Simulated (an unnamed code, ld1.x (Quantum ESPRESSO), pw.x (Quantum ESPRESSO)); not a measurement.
# Ge (Z = 32): does the RRKJ potential hold in the solid?

ld1.x (Quantum ESPRESSO) 7.5 input, shortened:

```
&input
   title='Ge', zed=32., rel=1, dft='PBE', iswitch=3,
   config='[Ar] 3d10 4s2 4p0 4d-2'
 /
 &inputp
   pseudotype=2, tm=.false., rho0=0.01, lloc=-1, rcloc=1.65,
   nlcc=.true., new_core_ps=.true.
 /
3
4S  1  0   2.00   0.00  1.55  1.55  0.0
4P  2  1   0.00   0.00  2.00  2.00  0.0
4D  3  2  -2.00   0.15  1.75  1.75  0.0
 &test
   configts(1)='4s2 4p0'
 /
```

Atomic tests: cutoffs needed: 40 Ry and 60 Ry (the cutoffs (Ry, on a coarse ladder) from which the occupation-weighted sum of valence levels, in a spherical-Bessel basis at the reference potential, stays within 10 and 1 mRy of its value at 400 Ry); ghost test: no extra level below or beside the all-electron valence levels (s, p, d, f tested) (spherical-Bessel basis up to 400 Ry, 20 bohr box); largest excitation error: -85 meV (all-electron minus pseudo) for 4s1 4p0, out of 7 test configurations.

Crystal test: fcc Ge in pw.x 7.5, no spin, 13³ k-points, Fermi–Dirac smearing 0.01 Ry, cutoffs 75/300 Ry. The reference is all-electron LAPW (unnamed code) with the same functional, mesh and smearing; V0 and B0 come from Birch–Murnaghan fits to the pressures at five volumes. Errors are pseudo minus all-electron; Δ is the rms difference of the E(V) curves that follow from these fits, minima aligned, over ±6 % about the mean V0. Mesh and smearing are coarse, so the numbers serve the comparison and aren't converged zero-temperature values; the lattice is a test structure that the element need not adopt.

| V (Å³/atom) | P all-electron (GPa) | P pseudo (GPa) |
| --- | --- | --- |
| 18.596 | 3.50 | 0.28 |
| 19.086 | 1.64 | -1.29 |
| 19.575 | 0.01 | -2.65 |
| 20.064 | -1.41 | -3.83 |
| 20.554 | -2.66 | -4.86 |

All-electron: a0 = 4.278 Å (V0 = 19.58 Å³/atom), B0 = 60.8 GPa.

Pseudopotential: mean pressure error (GPa): -2.68; a0 (Å): 4.212; a0 error (%): -1.56; B0 error (%): +3.0; Δ (meV/atom): 12.2. This is a poor potential for the solid.

At the middle volume, how do free energy and pressure move when the wave cutoff is lowered (ecutrho kept at four times it)?

| cutoff (Ry) | shift of F (meV/atom) | shift of P (GPa) |
| --- | --- | --- |
| 34 | +145.2 | -1.94 |
| 45 | +43.3 | -1.23 |
| 60 | +5.6 | -0.25 |

The run at the middle volume (84 k-points, 8 iterations) took about 9 s on one core of a shared host (Neoverse-V1, 32 threads, 247 GiB, load 9).
